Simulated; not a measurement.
# A defect in a wire: armchair graphene nanoribbon (N = 7, H edges), B and B in place of neighbours C and C, part 3 of 4

Wanted: the relaxed defect and the transmission past it, beside the channels of the perfect wire.

DFT PBE, plane waves, PAW; relaxation of a wire's period (the session's first sound run).

So far. Step 2 (Relaxation of atoms and period): The cell's length comes to 4.300 Å with spin left out. Step 3 (The perfect wire): At the computed energy nearest the Fermi level there are 0 channels a spin, and the thermal average gives 1.4e-13 G₀; the gap is 1.57 eV.

### 4. Relaxing the junction

This step: DFT PBE, plane waves, PAW; relaxation of a junction in a wire, ends held.

System of this step: armchair graphene nanoribbon (N = 7, H edges), B and B in place of neighbours C and C. The cell holds 126 atoms: 96 C, 28 H and 2 B. Cell: a = 16.232 Å, b = 7.000 Å, c = 30.099 Å, α = 90.0°, β = 90.0°, γ = 90.0°. Regions: held atoms, 72 atoms (56 C and 16 H); free atoms, 54 atoms (40 C, 12 H and 2 B). Vacuum lies along a and b. The structure's axis is c.

54 atoms at the defect are free to relax, while 72 stay where the perfect wire has them, so that the ends still repeat as a lead. The cutoff is set under the files' recommended one to save time.

File input.yaml:

```yaml
crystal:
  lattice:
    - [16.232, 0.0, 0.0]
    - [0.0, 7.0, 0.0]
    - [0.0, 0.0, 30.0987489793]
  atoms:
    - { symbol: C, position: [0.273844133, 0.5, 0.001052437] }
    - { symbol: C, position: [0.423835595, 0.5, 0.999963324] }
    - { symbol: C, position: [0.576164405, 0.5, 0.999963324] }
    - { symbol: C, position: [0.726155867, 0.5, 0.001052437] }
    - { symbol: C, position: [0.273844133, 0.5, 0.04656661] }
    - { symbol: C, position: [0.423835595, 0.5, 0.047655723] }
    - { symbol: C, position: [0.576164405, 0.5, 0.047655723] }
    - { symbol: C, position: [0.726155867, 0.5, 0.04656661] }
    - { symbol: H, position: [0.214810782, 0.5, 0.063659109] }
    - { symbol: H, position: [0.785189218, 0.5, 0.063659109] }
    - { symbol: C, position: [0.348109846, 0.5, 0.071306448] }
    - { symbol: C, position: [0.5, 0.5, 0.071620985] }
    - { symbol: C, position: [0.651890154, 0.5, 0.071306448] }
    - { symbol: C, position: [0.348109846, 0.5, 0.119169743] }
    - { symbol: C, position: [0.5, 0.5, 0.118855205] }
    - { symbol: C, position: [0.651890154, 0.5, 0.119169743] }
    - { symbol: H, position: [0.214810782, 0.5, 0.126817082] }
    - { symbol: H, position: [0.785189218, 0.5, 0.126817082] }
    - { symbol: C, position: [0.273844133, 0.5, 0.14390958] }
    - { symbol: C, position: [0.423835595, 0.5, 0.142820467] }
    - { symbol: C, position: [0.576164405, 0.5, 0.142820467] }
    - { symbol: C, position: [0.726155867, 0.5, 0.14390958] }
    - { symbol: C, position: [0.273844133, 0.5, 0.189423753] }
    - { symbol: C, position: [0.423835595, 0.5, 0.190512866] }
    - { symbol: C, position: [0.576164405, 0.5, 0.190512866] }
    - { symbol: C, position: [0.726155867, 0.5, 0.189423753] }
    - { symbol: H, position: [0.214810782, 0.5, 0.206516252] }
    - { symbol: H, position: [0.785189218, 0.5, 0.206516252] }
    - { symbol: C, position: [0.348109846, 0.5, 0.214163591] }
    - { symbol: C, position: [0.5, 0.5, 0.214478128] }
[... 90 atom lines left out ...]
    - { symbol: C, position: [0.651890154, 0.5, 0.928449305] }
    - { symbol: C, position: [0.348109846, 0.5, 0.9763126] }
    - { symbol: C, position: [0.5, 0.5, 0.975998063] }
    - { symbol: C, position: [0.651890154, 0.5, 0.9763126] }
    - { symbol: H, position: [0.214810782, 0.5, 0.983959939] }
    - { symbol: H, position: [0.785189218, 0.5, 0.983959939] }
magnetization:
  spin_polarized: true
kpoints:
  mp_grid: { grid: [1, 1, 1] }
scf:
  occupations: { method: fermi_dirac, width: 0.1 }
hamiltonian:
  xc: pbe
relax:
  constraints:
    - { sites: [0, 1, 2, 3, 4, 5, 6, 7, 8, 9, 10, 11, 12, 13, 14, 15, 16, 17, 18, 19, 20, 21, 22, 23, 24, 25, 26, 27, 28, 29, 30, 31, 32, 33, 34, 35, 90, 91, 92, 93, 94, 95, 96, 97, 98, 99, 100, 101, 102, 103, 104, 105, 106, 107, 108, 109, 110, 111, 112, 113, 114, 115, 116, 117, 118, 119, 120, 121, 122, 123, 124, 125] }
  f_tol: 0.06
  max_steps: 35
basis:
  ecutwfc: "350 eV"
```

The run is started by

```bash
$ dft run input.yaml --threads 4 --pin off --max-ram 16384MiB --backend cpu --events-out ev --progress --plain --runs-dir out
```

Numbers of over 12 decimals in the logs are rounded to 6 here.

The log of the run:

```text
[...]
Crystal: 126 atoms, lattice volume = 3419.940 Å³
Basis set: ecut = 350 eV, 50895 PW (Γ), exchange–correlation on 200×90×384 points (8 copies of the dense FFT grid, shifted against one another)
Bands: 336, of which v1, the nominal top of the filled ones, is band 209 counted from 1 (208 counted from 0)
Symmetry: 2 space group operations
[...]
k-points: 1
[...]
Starting moments: Σ|m| = 0.2 μB on 1 of 126 sites
[...]
SCF iter   1: F=—  HF=-24915.119130 eV  |F-HF|=—  |Δ(HF+E_count)|=         —  Δρ=3.70e-2 (↑3.69e-2 ↓3.70e-2)  dr2=2.06e2  dr2_m=5.12e-3  M=0.021 μB ∫|m|=0.055 μB  β_m=0.30  ethr=3.10e-3  ⟨swp⟩=8.0  Hψ=3392  notcnv=0  defer=107
[...]
spin=Collinear: LDOS preconditioning applied to the charge; magnetization (m = ρ↑ − ρ↓) channel mixes plain (no charge-response kernel on spin).
SCF iter   2: F=—  HF=-24862.198934 eV  |F-HF|=—  |Δ(HF+E_count)|=    5.29e1  Δρ=2.26e-2 (↑2.26e-2 ↓2.26e-2)  dr2=7.09e1  dr2_m=2.52e-3  M=0.026 μB ∫|m|=0.049 μB  β_m=0.30  ethr=3.10e-3  ⟨swp⟩=3.0  Hψ=1236  notcnv=0  defer=222
[...]
SCF iter   7: F=—  HF=-24837.432307 eV  |F-HF|=—  |Δ(HF+E_count)|=   6.08e-4  Δρ=1.87e-4 (↑1.59e-4 ↓1.87e-4)  dr2=8.91e-3  dr2_m=1.30e-4  M=0.018 μB ∫|m|=0.028 μB  β_m=0.30  ethr=4.48e-6  ⟨swp⟩=1.0  Hψ=672  notcnv=0  defer=220
[...]
spin-set hold released at iteration 7 (site moments contracting): the magnetisation degrees of freedom join the quasi-Newton model from the next iteration; the mixer history was flushed
SCF iter   8: F=—  HF=-24837.432180 eV  |F-HF|=—  |Δ(HF+E_count)|=   1.27e-4  Δρ=1.37e-4 (↑1.11e-4 ↓1.37e-4)  dr2=5.85e-3  dr2_m=7.65e-5  M=0.015 μB ∫|m|=0.024 μB  β_m=0.63  ethr=2.13e-6  ⟨swp⟩=1.0  Hψ=452  notcnv=0  defer=220
[...]
SCF iter  13: F=-24837.432199 eV  HF=-24837.432199 eV  |F-HF|=2.30e-7  |Δ(HF+E_count)|=   1.70e-6  Δρ=2.88e-6 (↑2.88e-6 ↓2.30e-6)  dr2=1.17e-6  dr2_m=8.41e-8  M=0.000 μB ∫|m|=0.003 μB  ethr=1.80e-9  ⟨swp⟩=2.0  Hψ=1073  notcnv=0
WARN: the starting moments were not kept: the SCF closed with an absolute magnetisation of 2.9e-3 μB, where they sum to 0.2 μB in size (1 site). That is at most 0.1 of that sum. Measured as dr2_m measures the in/out step, that magnetisation stands 1.4e-7 eV from none, at or under the dr2_threshold of 9.0e-5 eV: it is no larger than a step whose dr2_m would equal this threshold. The system may hold no moment; this SCF [...]
SCF 1 converged in 13 iterations: F = -24837.432199 eV  dr2 = 1.17e-6
[...]
relax step   1: F+E_penalty+E_count = -24837.43219920 eV  Δ(F+E_penalty+E_count) = +0.000e0 eV  max|allowed force component| = 3.673e0 eV/Å  Δτ_max = 0.0000 Å  (13 SCF iters, dr2 threshold 9.00e-5 eV, accepted)
[...]
Starting moments: Σ|m| = 0.2 μB on 1 of 126 sites; this step starts from the density that it was given
[...]
SCF iter  10: F=-24838.709079 eV  HF=-24838.709103 eV  |F-HF|=2.37e-5  |Δ(HF+E_count)|=   5.54e-6  Δρ=1.23e-5 (↑1.21e-5 ↓1.23e-5)  dr2=5.15e-5  dr2_m=6.18e-9  M=0.000 μB ∫|m|=0.000 μB  ethr=2.39e-8  ⟨swp⟩=2.0  Hψ=1810  notcnv=0
the starting moments were not kept: the SCF closed with an absolute magnetisation of 1.3e-4 μB, where they sum to 0.2 μB in size (1 site). That is at most 0.1 of that sum. Measured as dr2_m measures the in/out step, that magnetisation stands 5.5e-10 eV from none, at or under the dr2_threshold of 1.0e-4 eV: it is no larger than a step whose dr2_m would equal this threshold.
SCF 2 converged in 10 iterations: F = -24838.709079 eV  dr2 = 5.15e-5
[...]
relax step   2: F+E_penalty+E_count = -24838.70907916 eV  Δ(F+E_penalty+E_count) = -1.277e0 eV  max|allowed force component| = 1.628e0 eV/Å  Δτ_max = 0.1971 Å  (10 SCF iters, dr2 threshold 1.00e-4 eV, accepted)
[...]
SCF iter   1: F=—  HF=-24839.241341 eV  |F-HF|=—  |Δ(HF+E_count)|=         —  Δρ=3.32e-3 (↑3.31e-3 ↓3.32e-3)  dr2=1.35e0  dr2_m=7.68e-5  M=-0.001 μB ∫|m|=0.006 μB  β_m=0.30  ethr=3.16e-4  ⟨swp⟩=1.0  Hψ=2448  notcnv=0  defer=208
[...]
spin=Collinear: Resta preconditioning applied to the charge; magnetization (m = ρ↑ − ρ↓) channel mixes plain (no charge-response kernel on spin).
SCF iter   2: F=—  HF=-24839.088420 eV  |F-HF|=—  |Δ(HF+E_count)|=   1.53e-1  Δρ=2.13e-3 (↑2.12e-3 ↓2.13e-3)  dr2=5.26e-1  dr2_m=4.14e-5  M=-0.001 μB ∫|m|=0.005 μB  β_m=0.31  ethr=3.16e-4  ⟨swp⟩=2.0  Hψ=656  notcnv=0  defer=208
[...]
SCF iter   8: F=-24839.010814 eV  HF=-24839.010896 eV  |F-HF|=8.21e-5  |Δ(HF+E_count)|=   8.26e-7  Δρ=1.42e-5 (↑1.42e-5 ↓1.38e-5)  dr2=9.68e-5  dr2_m=3.90e-8  M=-0.000 μB ∫|m|=0.001 μB  ethr=2.39e-8  ⟨swp⟩=2.0  Hψ=1658  notcnv=0
[...]
SCF 3 converged in 8 iterations: F = -24839.010814 eV  dr2 = 9.68e-5
[...]
relax step   3: F+E_penalty+E_count = -24839.01081360 eV  Δ(F+E_penalty+E_count) = -3.017e-1 eV  max|allowed force component| = 2.514e-1 eV/Å  Δτ_max = 0.1744 Å  (8 SCF iters, dr2 threshold 1.00e-4 eV, accepted)
[...]
relax step   4: F+E_penalty+E_count = -24839.02267976 eV  Δ(F+E_penalty+E_count) = -1.187e-2 eV  max|allowed force component| = 7.174e-2 eV/Å  Δτ_max = 0.0334 Å  (7 SCF iters, dr2 threshold 3.95e-6 eV, accepted)
SCF iter   1: F=—  HF=-24839.023956 eV  |F-HF|=—  |Δ(HF+E_count)|=         —  Δρ=1.56e-4 (↑1.55e-4 ↓1.56e-4)  dr2=1.61e-3  dr2_m=1.60e-7  M=-0.000 μB ∫|m|=0.000 μB  β_m=0.30  ethr=5.18e-6  ⟨swp⟩=4.0  Hψ=1425  notcnv=0  defer=208
[...]
SCF iter   7: F=-24839.023551 eV  HF=-24839.023551 eV  |F-HF|=2.17e-8  |Δ(HF+E_count)|=   6.65e-8  Δρ=8.31e-7 (↑8.31e-7 ↓8.15e-7)  dr2=7.54e-8  dr2_m=3.61e-10  M=-0.000 μB ∫|m|=0.000 μB  ethr=2.39e-11  ⟨swp⟩=3.0  Hψ=1906  notcnv=0
[...]
SCF 5 converged in 7 iterations: F = -24839.023551 eV  dr2 = 7.54e-8
relax step   5: F+E_penalty+E_count = -24839.02355129 eV  Δ(F+E_penalty+E_count) = -8.715e-4 eV  max|allowed force component| = 3.143e-2 eV/Å  Δτ_max = 0.0050 Å  (7 SCF iters, accepted)
SCF converged after 7 iterations
Magnetization: -0.0000 μB (209.0000 up, 209.0000 down)
Absolute magnetization: 0.0001 μB (∫|ρ↑−ρ↓|, with the PAW one-centre terms)
[...]
atom  15  C      0.00253929    -0.00000000     0.02282058
  atom  16  C     -0.02269820     0.00000000    -0.04313300
  atom  17  H     -0.03248380     0.00000000    -0.01654831
  atom  18  H      0.03297080    -0.00000000    -0.01642004
  atom  19  C      0.03586676    -0.00000000    -0.05092950
  atom  20  C      0.01530841    -0.00000000     0.00745613
  atom  21  C     -0.01901766     0.00000000    -0.00277277
  atom  22  C     -0.00545849     0.00000000     0.02677835
  atom  23  C      0.04813092    -0.00000000     0.04437952
  atom  24  C     -0.00488606     0.00000000    -0.01608242
  atom  25  C     -0.10552220     0.00000000    -0.02546964
  atom  26  C      0.01075593    -0.00000000    -0.04561257
  atom  27  H     -0.03320786     0.00000000     0.01679666
  atom  28  H      0.02561874    -0.00000000     0.01244583
  atom  29  C     -0.03702679     0.00000000    -0.07481000
  atom  30  C      0.02857875    -0.00000000    -0.10863906
  atom  31  C     -0.00701175     0.00000000     0.11923452
  atom  32  C     -0.09899260     0.00000000    -0.10996688
  atom  33  C     -0.02644855     0.00000000    -0.35904346
  atom  34  C     -0.17653357     0.00000000    -0.80287223
  atom  35  H      0.03562112    -0.00000000     0.03854328
  atom  36  H      0.27049003    -0.00000000    -0.32592267
  atom  37  C     -0.00210786     0.00000000     0.00114031
  atom  38  C     -0.00227892     0.00000000    -0.00093468
  atom  39  C     -0.00570346     0.00000000    -0.00148498
  atom  40  C     -0.00093264     0.00000000    -0.00149454
[...]
atom 115  C     -0.01815929     0.00000000     0.00044448
  atom 116  C     -0.00645821     0.00000000    -0.02295880
  atom 117  H     -0.03241755     0.00000000     0.01604285
  atom 118  H      0.03274413    -0.00000000     0.01578970
  atom 119  C     -0.02023573     0.00000000    -0.02084811
  atom 120  C      0.00200266    -0.00000000    -0.02328163
  atom 121  C     -0.01888760     0.00000000     0.03968098
  atom 122  C     -0.00632219     0.00000000     0.02113757
  atom 123  C      0.00819594    -0.00000000     0.02539076
  atom 124  C     -0.00155036     0.00000000    -0.03736945
  atom 125  H     -0.03215816     0.00000000    -0.01638546
  atom 126  H      0.03160524    -0.00000000    -0.01660883
  max |Σ_I F_I| component: 7.81e-4 eV/Å
--- Relaxed structure (5 steps of the walk, 5 accepted, 0 SCFs on fresh bases) ---
  F+E_penalty+E_count = -24839.02355129 eV   max|allowed force component| = 3.143e-2 eV/Å
  atoms:
    - { symbol: C, position: [0.273844133, 0.500000, 0.001052437] }
    - { symbol: C, position: [0.423835595, 0.500000, 0.999963324] }
    - { symbol: C, position: [0.576164405, 0.500000, 0.999963324] }
    - { symbol: C, position: [0.726156, 0.500000, 0.001052437] }
    - { symbol: C, position: [0.273844133, 0.500000, 0.046567] }
    - { symbol: C, position: [0.423835595, 0.500000, 0.047655723] }
    - { symbol: C, position: [0.576164405, 0.500000, 0.047655723] }
    - { symbol: C, position: [0.726156, 0.500000, 0.046567] }
    - { symbol: H, position: [0.214810782, 0.500000, 0.063659] }
    - { symbol: H, position: [0.785189218, 0.500000, 0.063659] }
    - { symbol: C, position: [0.348110, 0.500000, 0.071306448] }
    - { symbol: C, position: [0.5, 0.500000, 0.071621] }
    - { symbol: C, position: [0.651890, 0.500000, 0.071306448] }
    - { symbol: C, position: [0.348110, 0.500000, 0.119169743] }
    - { symbol: C, position: [0.5, 0.500000, 0.118855] }
    - { symbol: C, position: [0.651890, 0.500000, 0.119169743] }
    - { symbol: H, position: [0.214810782, 0.500000, 0.126817082] }
    - { symbol: H, position: [0.785189218, 0.500000, 0.126817082] }
    - { symbol: C, position: [0.273844133, 0.500000, 0.143910] }
    - { symbol: C, position: [0.423835595, 0.500000, 0.142820467] }
    - { symbol: C, position: [0.576164405, 0.500000, 0.142820467] }
    - { symbol: C, position: [0.726156, 0.500000, 0.143910] }
    - { symbol: C, position: [0.273844133, 0.500000, 0.189423753] }
    - { symbol: C, position: [0.423835595, 0.500000, 0.190512866] }
    - { symbol: C, position: [0.576164405, 0.500000, 0.190512866] }
    - { symbol: C, position: [0.726156, 0.500000, 0.189423753] }
    - { symbol: H, position: [0.214810782, 0.500000, 0.206516] }
    - { symbol: H, position: [0.785189218, 0.500000, 0.206516] }
    - { symbol: C, position: [0.348110, 0.500000, 0.214164] }
    - { symbol: C, position: [0.5, 0.500000, 0.214478] }
    - { symbol: C, position: [0.651890, 0.500000, 0.214164] }
    - { symbol: C, position: [0.348110, 0.500000, 0.262026886] }
    - { symbol: C, position: [0.5, 0.500000, 0.261712348] }
    - { symbol: C, position: [0.651890, 0.500000, 0.262026886] }
    - { symbol: H, position: [0.214810782, 0.500000, 0.269674] }
    - { symbol: H, position: [0.785189218, 0.500000, 0.269674] }
    - { symbol: C, position: [0.274008, 0.500000, 0.286770] }
    - { symbol: C, position: [0.423921, 0.500000, 0.285458] }
    - { symbol: C, position: [0.576142, 0.500000, 0.285267] }
    - { symbol: C, position: [0.726256, 0.500000, 0.286150] }
    - { symbol: C, position: [0.274401, 0.500000, 0.332411] }
    - { symbol: C, position: [0.424125, 0.500000, 0.332881] }
    - { symbol: C, position: [0.576117, 0.500000, 0.332533] }
    - { symbol: C, position: [0.726775, 0.500000, 0.331169] }
    - { symbol: H, position: [0.215449, 0.500000, 0.349671] }
    - { symbol: H, position: [0.786090, 0.500000, 0.347705] }
    - { symbol: C, position: [0.348884, 0.500000, 0.356795] }
    - { symbol: C, position: [0.500598, 0.500000, 0.356287] }
    - { symbol: C, position: [0.652483, 0.500000, 0.355888] }
    - { symbol: C, position: [0.350230, 0.500000, 0.404778] }
[...]
- { symbol: H, position: [0.217403, 0.500000, 0.413051] }
    - { symbol: H, position: [0.788252, 0.500000, 0.403706] }
[...]
- { symbol: H, position: [0.219435, 0.500000, 0.492810] }
    - { symbol: H, position: [0.803928, 0.500000, 0.483194] }
[...]
- { symbol: B, position: [0.664079, 0.500000, 0.496657] }
[...]
- { symbol: B, position: [0.663948, 0.500000, 0.550240] }
    - { symbol: H, position: [0.219299, 0.500000, 0.554341] }
    - { symbol: H, position: [0.803811, 0.500000, 0.563664] }
[...]
- { symbol: H, position: [0.217025, 0.500000, 0.634109] }
    - { symbol: H, position: [0.787961, 0.500000, 0.643150] }
[...]
- { symbol: H, position: [0.214793, 0.500000, 0.698155] }
    - { symbol: H, position: [0.785550, 0.500000, 0.698908] }
[...]
- { symbol: H, position: [0.214810782, 0.500000, 0.777945] }
    - { symbol: H, position: [0.785189218, 0.500000, 0.777945] }
[...]
- { symbol: H, position: [0.214810782, 0.500000, 0.841102796] }
    - { symbol: H, position: [0.785189218, 0.500000, 0.841102796] }
[...]
- { symbol: C, position: [0.576164405, 0.500000, 0.857106] }
    - { symbol: C, position: [0.726156, 0.500000, 0.858195] }
    - { symbol: C, position: [0.273844133, 0.500000, 0.903709] }
    - { symbol: C, position: [0.423835595, 0.500000, 0.904799] }
    - { symbol: C, position: [0.576164405, 0.500000, 0.904799] }
    - { symbol: C, position: [0.726156, 0.500000, 0.903709] }
    - { symbol: H, position: [0.214810782, 0.500000, 0.920802] }
    - { symbol: H, position: [0.785189218, 0.500000, 0.920802] }
    - { symbol: C, position: [0.348110, 0.500000, 0.928449305] }
    - { symbol: C, position: [0.5, 0.500000, 0.928764] }
    - { symbol: C, position: [0.651890, 0.500000, 0.928449305] }
    - { symbol: C, position: [0.348110, 0.500000, 0.9763126] }
    - { symbol: C, position: [0.5, 0.500000, 0.975998] }
    - { symbol: C, position: [0.651890, 0.500000, 0.9763126] }
    - { symbol: H, position: [0.214810782, 0.500000, 0.983960] }
    - { symbol: H, position: [0.785189218, 0.500000, 0.983960] }
[key lines of the parts left out:]
Free energy (F): -24839.023551 eV
Fermi energy:    -1.433935 eV
```

Elapsed: 2.6 min, on 4 threads of Arm Neoverse V2, shared host; peak memory 4.5 GiB.

Relaxation path:

```
step  energy less that of the first step (eV)  largest force component (eV/Å)
   1                                   0.0000                          3.6731
   2                                  -1.2769                          1.6281
   3                                  -1.5786                          0.2514
   4                                  -1.5905                          0.0717
   5                                  -1.5914                          0.0314
```

Forces are held to the 2 operations that the run works with; a distortion that breaks them can't arise in this run.

The atoms that moved most (Å):

```
atom     dx     dy      dz  length
 H64  0.304  0.000  -0.272   0.408
 H72  0.302  0.000   0.249   0.392
 C62  0.252  0.000  -0.179   0.309
 C76  0.250  0.000   0.156   0.294
 H54  0.050  0.000  -0.266   0.270
 H82  0.045  0.000   0.243   0.247
 B67  0.198  0.000  -0.097   0.220
 B70  0.196  0.000   0.075   0.210
```

Numbers from this step:

```yaml
energy_at_zero_smearing: -24838.9315 eV
```

The largest force component on a free atom ends at 0.031 eV/Å, under the limit of 0.06. The first B ends nearest to C at 1.51 Å, C at 1.53 Å and B at 1.61 Å.

(Part 3 of 4 ends here.)

[Logs are printed without paths, hosts, clocks, repeated set-up lines and the standing remarks that a program may print on its own settings, such as how far it seeks lower states.]

[Hosts, paths, dates, database ids (printed as entryN), source tags and the programs' standing remarks are cut or masked in the printed files.]
